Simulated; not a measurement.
**Trial structures of Hg3P2: starts and ends**

Method: DFT PBE, scalar-relativistic, plane waves, PAW. Settings: cutoff 420 eV, Γ-centred meshes spaced at most about 0.3 Å⁻¹, and about 0.25 Å⁻¹ or finer for metals (2π included), Gaussian smearing. No spin polarisation in the final relaxations.

Each guess was relaxed in cell and atoms at zero pressure, within the symmetry of its start. These are static total energies at zero pressure. Coordination counts P atoms around Hg (those within 1.25 times the shortest such distance or 1.15 times the sum of covalent radii; a plus sign parts nearer from farther groups; the shortest distance is added where it is long for a bond; a slash parts the counts of unlike sites).

| guess | made from | start group | V start (Å³/atom) | end group | V end (Å³/atom) | coordination at the end | gap on mesh (eV) | E over the lowest end (meV/atom) |
| --- | --- | --- | --- | --- | --- | --- | --- | --- |
| 1 | Ni3Se2 type | R32 | 21.3 | R-3m | 32.7 | Hg 2 | 1.81 | 0 |
| 2 | random cell | P4/mmm | 24.0 | P4/mmm | 27.4 | Hg 2 from 3.5 Å/4 | 0 | 144 |
| 3 | random cell | Pm-3m | 54.7 | Pm-3m | 26.0 | Hg 2 | 0 | 604 |
| 4 | random cell | P6/mmm | 29.2 | ? | ? | ? | ? | ? |
| 5 | Zr3Cd2 type | Pmmm | 32.3 | Pmmm | 31.1 | Hg 2/2+4 from 3.2 Å/4+8 from 4.2 Å | 0 | 327 |

Guess 4 as it starts:

```cif
data_structure
_symmetry_space_group_name_H-M 'P6/mmm'
_symmetry_Int_Tables_number 191
_cell_length_a 6.0189
_cell_length_b 6.0189
_cell_length_c 4.6481
_cell_angle_alpha 90.000
_cell_angle_beta 90.000
_cell_angle_gamma 120.000
_cell_volume 145.83
loop_
_atom_site_label
_atom_site_type_symbol
_atom_site_symmetry_multiplicity
_atom_site_Wyckoff_symbol
_atom_site_fract_x
_atom_site_fract_y
_atom_site_fract_z
_atom_site_occupancy
Hg1 Hg 3 f 0.50000 0.00000 0.00000 1
P1 P 2 c 0.33333 0.66667 0.00000 1
```

Task: Fill in the missing row: what does this guess relax into, and where does it rank?

Result: It ends in space group P6/mmm (No. 191), with a = 8.216 Å, c = 5.823 Å, 68.1 Å³/atom and no gap; its coordination is Hg 2. It lies 296 meV/atom over the lowest end, above guess 2 and below guess 5. Counting P atoms around Hg, this end and the lowest (guess 1) both have Hg 2.

```cif
data_structure
_symmetry_space_group_name_H-M 'P 1'
_symmetry_Int_Tables_number 1
_cell_length_a 8.2163
_cell_length_b 8.2163
_cell_length_c 5.8233
_cell_angle_alpha 90.000
_cell_angle_beta 90.000
_cell_angle_gamma 120.000
_cell_volume 340.45
loop_
_atom_site_label
_atom_site_type_symbol
_atom_site_fract_x
_atom_site_fract_y
_atom_site_fract_z
_atom_site_occupancy
Hg1 Hg 0.50000 0.00000 0.00000 1
Hg2 Hg 0.00000 0.50000 0.00000 1
Hg3 Hg 0.50000 0.50000 0.00000 1
P1 P 0.33333 0.66667 0.00000 1
P2 P 0.66667 0.33333 0.00000 1
```

Formation energies are uncorrected and refer to the elements' standard structures at the same level. The references include black phosphorus and crystalline Hg.

Task: Is the lowest end bound against the elements?

Result: No: its formation energy is +0.076 eV/atom. It can't be a ground state, since the elements alone are lower.

No dispersion correction is applied, so the spacing and binding between layers, chains or molecules are poorly described (R-3m, P4/mmm, P6/mmm), and this can change margins and order among such cells. These runs have no spin–orbit coupling, which can matter for Hg. Kohn–Sham gaps at this level usually fall short of measured ones. The missing spin–orbit coupling can work the other way here. The reference form of P is held partly by dispersion forces, which this level lacks. Cells relaxed within their symmetry can be saddle points. A lower structure may well exist outside this small set. Some structure types and database cells were kept out of the candidates from the start, so a known form may be missing.

Run times: 5 of the runs behind this (PBE cell relaxation; inputs of 5 atoms) took 47 s to 6 min of wall time each (median 70 s), on one thread of Arm Neoverse V1. Launch command: `dft run input.yaml --threads 1 --pin off --max-ram 2560MiB --backend cpu --events-out ev --progress --plain --runs-dir out`. The hosts were shared with other jobs. The program was a development build.
